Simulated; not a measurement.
Level of theory: DFT PBE, scalar-relativistic, plane waves, PAW. Each cell gets a short relaxation within its symmetry: 420 eV, a coarse mesh through Γ, smearing of 0.2 eV, at most 16 steps to 0.08 eV/Å and 0.8 GPa. No spin polarisation. Energies are free energies per atom, good to about 0.1 eV/atom between metallic cells, end volumes are rough, and groups of ends are read at 0.1 Å.

Two unrelaxed guesses for Si₆Ru:

A.

```yaml
crystal:
  lattice:
    - [2.73792, 1.58074, 4.68203]
    - [-2.73792, 1.58074, 4.68203]
    - [0.00000, -3.16148, 4.68203]
  atoms:
    - { symbol: Si, position: [0.50000, 0.50000, 0.00000] }
    - { symbol: Si, position: [0.00000, 0.50000, 0.50000] }
    - { symbol: Si, position: [0.50000, 0.00000, 0.50000] }
    - { symbol: Si, position: [0.00000, 0.00000, 0.50000] }
    - { symbol: Si, position: [0.50000, 0.00000, 0.00000] }
    - { symbol: Si, position: [0.00000, 0.50000, 0.00000] }
    - { symbol: Ru, position: [0.00000, 0.00000, 0.00000] }
```

B.

```yaml
crystal:
  lattice:
    - [-3.26635, 3.26635, 3.26635]
    - [3.26635, -3.26635, 3.26635]
    - [3.26635, 3.26635, -3.26635]
  atoms:
    - { symbol: Si, position: [0.00000, 0.29139, 0.29139] }
    - { symbol: Si, position: [0.00000, 0.70861, 0.70861] }
    - { symbol: Si, position: [0.29139, 0.00000, 0.29139] }
    - { symbol: Si, position: [0.70861, 0.00000, 0.70861] }
    - { symbol: Si, position: [0.29139, 0.29139, 0.00000] }
    - { symbol: Si, position: [0.70861, 0.70861, 0.00000] }
    - { symbol: Ru, position: [0.00000, 0.00000, 0.00000] }
```

Question: Compare their energies before and after the relaxation.

Answer: As given, A is lower by 2.62 eV/atom. Relaxed, A is lower by 0.49 eV/atom, so the order holds. A goes from R-3m at 17.4 Å³/atom to Fm-3m at 14.8 Å³/atom and gains 0.11 eV/atom. B goes from Im-3m at 19.9 Å³/atom to Im-3m at 21.9 Å³/atom and gains 2.25 eV/atom. The closest pair in A goes from Si–Ru and Si–Si at 2.74 Å to Si–Ru and Si–Si at 2.62 Å. The closest pair in B goes from Si–Ru at 1.90 Å to Si–Si at 2.14 Å. At the end: counting Si atoms around Ru (those within 1.25 times the shortest such distance or 1.15 times the sum of covalent radii), A has Ru 12 and B has Ru 6. B holds Si–Si pairs (shortest 2.14 Å); in A the shortest Si–Si distance is 2.62 Å, near bonding range too. The lowest end among all the guesses of this search lies 0.29 eV/atom under the better of the two.

Time and hardware: of two of the runs behind this (PBE cell relaxation; inputs of 7 atoms), the shorter took 18 s of wall time and the longer 20 s, on one thread of AMD EPYC 7R43 (Zen 3). Launch command: `dft run input.yaml --threads 1 --pin off --max-ram 2560MiB --backend cpu --events-out ev --progress --plain --runs-dir out`. The hosts were shared with other jobs. The program was a development build.
